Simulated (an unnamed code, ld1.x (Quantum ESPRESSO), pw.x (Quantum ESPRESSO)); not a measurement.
**From atom to crystal: ultrasoft potential for strontium**

```
Element                 : strontium
Generator               : ld1.x (Quantum ESPRESSO) 7.5
Type                    : ultrasoft
Functional              : PBE
Relativity              : scalar-relativistic
Frozen core             : [Ar] 3d10
Valence charge          : 10
Reference configuration : 4s2 4p6 4d0 5s1.5 5p0 (charge +0.5)
Partial waves           : 4s (bound): rcut 1.85, rcutus 2.25 bohr; 5s (bound): rcut 1.85, rcutus 2.25 bohr; 4p (bound): rcut 2.25, rcutus 3.05 bohr; 5p (bound, empty): rcut 2.25, rcutus 3.05 bohr; 4d (bound, empty): rcut 2.80, rcutus 3.35 bohr; 4d channel at 1.75 Ry: rcut 2.80, rcutus 3.35 bohr
Local potential         : all-electron potential smoothed inside 2.30 bohr (lloc = -2)
Core correction         : none
Augmentation charge     : PSQ, inside the norm-conserving radii
```

Atomic tests: cutoffs needed: 15 Ry and 18 Ry (the cutoffs (Ry, on a coarse ladder) from which the occupation-weighted sum of valence levels, in a spherical-Bessel basis at the reference potential, stays within 10 and 1 mRy of its value at 400 Ry); ghost test: no extra level below or beside the all-electron valence levels (s, p, d, f tested) (spherical-Bessel basis up to 400 Ry, 20 bohr box); configuration tests: test run stopped at test 4 of 7 (negative rho).

Crystal test: fcc Sr in pw.x 7.5, no spin, 10³ k-points, Fermi–Dirac smearing 0.01 Ry, cutoffs 40/320 Ry. The lattice is a test structure that the element need not adopt, and mesh and smearing are coarse.

pw.x input:

```
&control
  calculation='scf', prefix='x', pseudo_dir='./', outdir='./tmp', tstress=.true., disk_io='none'
/
&system
  ibrav=0, nat=1, ntyp=1, ecutwfc=40, ecutrho=320, nbnd=12,
  occupations='smearing', smearing='fd', degauss=0.01
/
&electrons
  conv_thr=1e-09, mixing_beta=0.4, electron_maxstep=70
/
ATOMIC_SPECIES
Sr 1.0 Sr.UPF
CELL_PARAMETERS angstrom
  0.00000000 3.02105558 3.02105558
  3.02105558 0.00000000 3.02105558
  3.02105558 3.02105558 0.00000000
ATOMIC_POSITIONS crystal
Sr 0.0000 0.0000 0.0000
K_POINTS automatic
10 10 10 0 0 0
```

```bash
pw.x < Sr.scf.in > Sr.scf.out
```

**Question.** How does the run end?

**Answer.** Failed: no self-consistency to 1e-9 Ry within 70 iterations. Atomic configuration tests: test run stopped at test 4 of 7 (negative rho). The log shows:

```
     scf convergence threshold =      1.0E-09
     Exchange-correlation= PBE
     number of k points=    47  Fermi-Dirac smearing, width (Ry)=  0.0100
     iteration #  1     ecut=    40.00 Ry     beta= 0.40
     negative rho (up, down):  1.290E+00 0.000E+00
     total energy              =     -43.64704934 Ry
     estimated scf accuracy    <      30.89768194 Ry
     iteration #  2     ecut=    40.00 Ry     beta= 0.40
     negative rho (up, down):  5.200E-01 0.000E+00
     total energy              =     -64.48945818 Ry
     estimated scf accuracy    <      12.98288291 Ry
     iteration #  3     ecut=    40.00 Ry     beta= 0.40
     negative rho (up, down):  2.273E-01 0.000E+00
     total energy              =     -63.29729675 Ry
     estimated scf accuracy    <       5.07630100 Ry
     iteration #  4     ecut=    40.00 Ry     beta= 0.40
     negative rho (up, down):  1.593E-01 0.000E+00
     total energy              =     -62.36190539 Ry
     estimated scf accuracy    <       2.03413987 Ry
     [... 62 iterations left out ...]
     iteration # 67     ecut=    40.00 Ry     beta= 0.40
     negative rho (up, down):  8.043E-01 0.000E+00
     total energy              =     -64.30608054 Ry
     estimated scf accuracy    <       2.33245323 Ry
     iteration # 68     ecut=    40.00 Ry     beta= 0.40
     negative rho (up, down):  8.147E-01 0.000E+00
     total energy              =     -64.33874681 Ry
     estimated scf accuracy    <       2.45910445 Ry
     iteration # 69     ecut=    40.00 Ry     beta= 0.40
     negative rho (up, down):  8.381E-01 0.000E+00
     total energy              =     -64.40490049 Ry
     estimated scf accuracy    <       2.50303611 Ry
     iteration # 70     ecut=    40.00 Ry     beta= 0.40
     negative rho (up, down):  7.472E-01 0.000E+00
     total energy              =     -64.12106970 Ry
     estimated scf accuracy    <       2.58392956 Ry
     convergence NOT achieved after  70 iterations: stopping
     Message from routine punch:
     Nothing written, as per user request (disk_io='none')
```
